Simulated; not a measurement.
# AuCN: the cost of one run

Computed with an electronic-structure code (DFT PBEsol, scalar-relativistic, plane waves, PAW, unless a step's input says otherwise).

## (1) The starting structure

Symmetry: P6mm, No. 183, hexagonal system. The conventional cell has a = 3.662 Å, b = 3.662 Å, c = 5.113 Å, α = 90.00°, β = 90.00°, γ = 120.00°. C (site symmetry 6mm) has 1 N at 1.17 Å as nearest neighbours. Au (site symmetry 6mm) is surrounded by 1 C at 1.94 Å and 1 N at 2.00 Å. Around N (site symmetry 6mm) lie 1 C at 1.17 Å.

Structure file:

```
C Au N
1.0
     3.66158    0.00000    0.00000
    -1.83079    3.17102    0.00000
     0.00000    0.00000    5.11346
C Au N
1 1 1
Direct
  0.00000 0.00000 0.39928
  0.00000 0.00000 0.01914
  0.00000 0.00000 0.62758
```

It goes back to an entry of the Materials Project, which need not be the stable form.

No relaxation comes first: the listed cell is the starting point.

## (2) Zero of energy

The reference gives a free energy of -13630.9114 eV, pressure -3.64 GPa, largest force 0.124 eV/Å and gap on the mesh 1.96 eV. It was computed beforehand with the settings of the runs below.

## (3) The scan: a sublattice displacement scan

Every N atom is moved by x along the Cartesian unit vector (0.000, 0.000, -1.000); the cell and all other atoms stay fixed. Forces below are components along that vector, summed over the moved atoms.

## (4) Point x = -0.300 Å

File input.yaml:

```yaml
crystal:
  lattice:
    - [3.661579871, 0.0, 0.0]
    - [-1.8307899355, 3.1710211862, 0.0]
    - [0.0, 0.0, 5.113458]
  atoms:
    - { symbol: C, position: [0.0, 0.0, 0.39928] }
    - { symbol: Au, position: [0.0, 0.0, 0.019144] }
    - { symbol: "N", position: [0.0, 0.0, 0.686245713] }
basis:
  ecutwfc: 420
kpoints:
  mp_grid: { grid: [9, 9, 6] }
hamiltonian:
  xc: pbesol
scf:
  occupations: { method: gaussian, width: 0.05 }
output:
  forces: true
  stress: true
  eigenvalues: true
```

What time and memory should one allow on 1 thread of an Arm CPU, shared host?

About 7.5 s, with a peak of 0.39 GiB.
